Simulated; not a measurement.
Relaxation: CrCuSe$_{2}$

Run with:

```bash
dft run input.yaml --threads 2 --pin off --max-ram 2560MiB --backend cpu --events-out ev --progress --plain --runs-dir out
```

input.yaml:

```yaml
crystal:
  lattice:
    - [1.799393, 3.116637, 0.0]
    - [-1.799393, 3.116637, 0.0]
    - [-1.799393, 1.038876, 6.912282]
  atoms:
    - { symbol: Cu, position: [0.1529, 0.6942, 0.4587] }
    - { symbol: Cr, position: [0.0, 0.0, 0.0] }
    - { symbol: Se, position: [0.2694, 0.4612, 0.8082] }
    - { symbol: Se, position: [0.7335, 0.533, 0.2005] }
  symmetry: { tolerance: 0.0003 }
kpoints:
  mp_grid: { grid: [6, 6, 6], shift: [0, 0, 0] }
magnetization:
  noncollinear: true
  spin_orbit: true
scf:
  occupations: { method: cold, width: 0.0429 }
  lower_state_search: "off"
hamiltonian:
  pseudopotentials: { kind: paw_fr }
  xc: r2scan
basis:
  ecutwfc: 500
  fft_grid_basis: typed
relax:
  max_steps: 40
  cell: { p_target: 0.0 }
output:
  forces: true
  stress: true
  eigenvalues: true
  bader: true
  populations: true
  elf: true
  write_potential: true
  volumetric_format: npy
  dos:
    e_range: [-12, 8]
    de: 0.05
    projected: { site_lists: { Cr: [Cr], Cu: [Cu], Se: [Se] } }
    method: { smearing: { sigma: 0.1, scheme: gaussian } }
checkpoint:
  read: saved_state
```

Origin of the cell: a known structure type with other elements, at an estimated volume, so it need not be a known compound.

The saved state is a converged single point of the same cell.

Steps («new basis» is an SCF on plane waves selected anew at the same cell):

| step | ΔF (meV/atom) | max force component (eV/Å) | P (GPa) | volume (Å³) | SCF iterations | step was |
| --- | --- | --- | --- | --- | --- | --- |
| 1 | 0.0 | 1.138 | -5.80 | 77.53 | 10 | accepted |
| 2 | -101.1 | 0.387 | -0.85 | 69.41 | 13 | accepted |
| 3 | -114.8 | 0.178 | 1.02 | 68.78 | 11 | accepted |
| 4 | -118.9 | 0.109 | 0.81 | 70.00 | 11 | accepted |
| 5 | -120.1 | 0.047 | -0.20 | 70.25 | 9 | accepted |
| 6 | -120.3 | 0.021 | 0.03 | 70.17 | 9 | accepted |
| 7 | -120.3 | 0.004 | 0.01 | 70.21 | 8 | accepted |
| 8 | -120.0 | 0.004 | -0.01 | 70.21 | 12 | new basis |

Step 1, with forces in eV/Å:

```xyz
4
Lattice="1.799 3.117 0.000 -1.799 3.117 0.000 -1.799 1.039 6.912" Properties=species:S:1:pos:R:3:forces:R:3 pbc="T T T" step=1
Cu   -1.799    3.117    3.171    0.000    0.000   -0.318
Cr    0.000    0.000    0.000    0.000    0.000    0.275
Se   -1.799    3.117    5.587    0.000    0.000   -1.095
Se    0.000    4.156    1.386    0.000    0.000    1.138
```

Step 2, with forces in eV/Å:

```xyz
4
Lattice="1.724 2.985 0.000 -1.724 2.985 0.000 -1.724 0.995 6.745" Properties=species:S:1:pos:R:3:forces:R:3 pbc="T T T" step=2
Cu   -1.724    2.985    2.997    0.000    0.000   -0.098
Cr    0.000    0.000    0.043    0.000    0.000   -0.387
Se   -1.724    2.985    5.324    0.000    0.000    0.225
Se    0.000    3.980    1.534    0.000    0.000    0.261
```

Step 3, with forces in eV/Å:

```xyz
4
Lattice="1.744 3.021 0.000 -1.744 3.021 0.000 -1.744 1.007 6.527" Properties=species:S:1:pos:R:3:forces:R:3 pbc="T T T" step=3
Cu   -1.744    3.021    2.869    0.000    0.000   -0.178
Cr    0.000    0.000    0.038    0.000    0.000   -0.058
Se   -1.744    3.021    5.157    0.000    0.000    0.152
Se    0.000    4.028    1.514    0.000    0.000    0.083
```

Step 4, with forces in eV/Å:

```xyz
4
Lattice="1.792 3.104 0.000 -1.792 3.104 0.000 -1.792 1.035 6.291" Properties=species:S:1:pos:R:3:forces:R:3 pbc="T T T" step=4
Cu   -1.792    3.104    2.708    0.000    0.000    0.002
Cr    0.000    0.000    0.048    0.000    0.000    0.065
Se   -1.792    3.104    4.996    0.000    0.000   -0.109
Se    0.000    4.139    1.479    0.000    0.000    0.042
```

Step 5, with forces in eV/Å:

```xyz
4
Lattice="1.780 3.083 0.000 -1.780 3.083 0.000 -1.780 1.028 6.398" Properties=species:S:1:pos:R:3:forces:R:3 pbc="T T T" step=5
Cu   -1.780    3.083    2.771    0.000    0.000   -0.025
Cr    0.000    0.000    0.044    0.000    0.000    0.047
Se   -1.780    3.083    5.071    0.000    0.000    0.005
Se    0.000    4.111    1.503    0.000    0.000   -0.028
```

Step 6, with forces in eV/Å:

```xyz
4
Lattice="1.782 3.087 0.000 -1.782 3.087 0.000 -1.782 1.029 6.376" Properties=species:S:1:pos:R:3:forces:R:3 pbc="T T T" step=6
Cu   -1.782    3.087    2.755    0.000    0.000    0.011
Cr    0.000    0.000    0.048    0.000    0.000    0.021
Se   -1.782    3.087    5.055    0.000    0.000   -0.012
Se    0.000    4.116    1.498    0.000    0.000   -0.020
```

Step 8, with forces in eV/Å:

```xyz
4
Lattice="1.784 3.090 0.000 -1.784 3.090 0.000 -1.784 1.030 6.371" Properties=species:S:1:pos:R:3:forces:R:3 pbc="T T T" step=8
Cu   -1.784    3.090    2.752    0.000    0.000    0.004
Cr    0.000    0.000    0.050    0.000    0.000    0.003
Se   -1.784    3.090    5.051    0.000    0.000   -0.003
Se    0.000    4.119    1.495    0.000    0.000   -0.003
```

* Free energy lowered by: 120.0 meV/atom
* Volume change: -9.44 %
* Final pressure: -0.01 GPa
* Relaxation steps listed: 8
* Formation energy (elements under the same functional, gases as molecules, uncorrected): -0.076 eV/atom

Caveats: the k mesh is coarse if the cell is a metal; the relaxation held the start's symmetry, so the end may be a saddle point; the run holds no moments, so a magnetic state may lie lower.

The run took 610 s of wall time on 2 CPU thread(s) of a shared host, from a saved density.
